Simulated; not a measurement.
**4 guesses for LuF and where they end**

Method: DFT PBE, scalar-relativistic, plane waves, PAW. All cells share a 420 eV cutoff and Γ-centred k meshes spaced about 0.3 Å⁻¹ or finer (0.25 for metals, 2π included). No spin polarisation in the final relaxations.

Each guess was relaxed in cell and atoms at zero pressure, within the symmetry of its start. Temperature and zero-point effects are left out. Coordination counts F atoms around Lu (those within 1.25 times the shortest such distance or 1.15 times the sum of covalent radii, 1.27 where that leaves under three; a plus sign parts nearer from farther groups; a slash parts the counts of unlike sites).

```json
{"guess": "1", "made from": "random cell", "start group": "P6/mmm", "V start (Å³/atom)": "20.2", "end group": "P6/mmm", "V end (Å³/atom)": "23.8", "coordination at the end": "Lu 2", "gap on mesh (eV)": "0", "E over the lowest end (meV/atom)": "122"}
{"guess": "2", "made from": "a cell proposed by chemical analogy", "start group": "R-3m", "V start (Å³/atom)": "18.0", "end group": "?", "V end (Å³/atom)": "?", "coordination at the end": "?", "gap on mesh (eV)": "?", "E over the lowest end (meV/atom)": "?"}
{"guess": "3", "made from": "random cell", "start group": "Pmmn", "V start (Å³/atom)": "19.6", "end group": "Pmmn", "V end (Å³/atom)": "18.4", "coordination at the end": "Lu 2/4+2", "gap on mesh (eV)": "0", "E over the lowest end (meV/atom)": "0"}
{"guess": "4", "made from": "a cell proposed by chemical analogy", "start group": "R-3m", "V start (Å³/atom)": "18.0", "end group": "R-3m", "V end (Å³/atom)": "22.0", "coordination at the end": "Lu 3", "gap on mesh (eV)": "0", "E over the lowest end (meV/atom)": "122"}
```

Guess 2 as it starts:

Space group R-3m:H (No. 166). a = 3.450 Å, b = 3.450 Å, c = 21.000 Å, α = 90.00°, β = 90.00°, γ = 120.00°
| atom | site | symmetry | x | y | z |
| --- | --- | --- | --- | --- | --- |
| Lu | 6c | 3m | 0.0000 | 0.0000 | 0.2308 |
| F | 6c | 3m | 0.3333 | 0.6667 | 0.2881 |

Task: Fill in the missing row: what does this guess relax into, and where does it rank?

Result: It ends in space group R-3m (No. 166), with a = 3.648 Å, c = 19.161 Å, 18.4 Å³/atom and no gap. It lies 90 meV/atom over the lowest end, above guess 3 and below guess 1. Counting F atoms around Lu, this end has Lu 4 and the lowest (guess 3) has Lu 2/4+2.

```
Lu F
1.0
     1.82386    1.05300    6.38712
    -1.82386    1.05300    6.38712
     0.00000   -2.10601    6.38712
Lu F
2 2
Direct
  0.23755 0.23755 0.23755
  0.76245 0.76245 0.76245
  0.62823 0.62823 0.62823
  0.37177 0.37177 0.37177
```

The zero of energy is the elements' standard structures at the same level (F₂ as a molecule); no fitted shifts are applied.

Task: Is the lowest end bound against the elements?

Result: Yes: its formation energy is −2.47 eV/atom. A negative formation energy is needed for stability but isn't enough: competing phases decide.

The k mesh leaves some 4 meV/atom of noise in the energy of each metallic cell. A magnetic state wasn't ruled out in cells without spin, among them R-3m at 18.4 Å³/atom, R-3m at 22.0 Å³/atom. Cells relaxed within their symmetry can be saddle points. A lower structure may well exist outside this small set. Some types were kept out of the candidates beforehand, so the set may lack a known form.

Cost: 8 of the runs behind this (PBE cell relaxation; inputs of 2 to 8 atoms) took 26 s to 19 min of wall time each (median 3.2 min), on one thread of Intel Xeon at 2.5 GHz (Skylake/Cascade Lake). Launch command: `dft run input.yaml --threads 1 --pin off --max-ram 2560MiB --backend cpu --events-out ev --progress --plain --runs-dir out`. The hosts were shared, and the program was a development build.
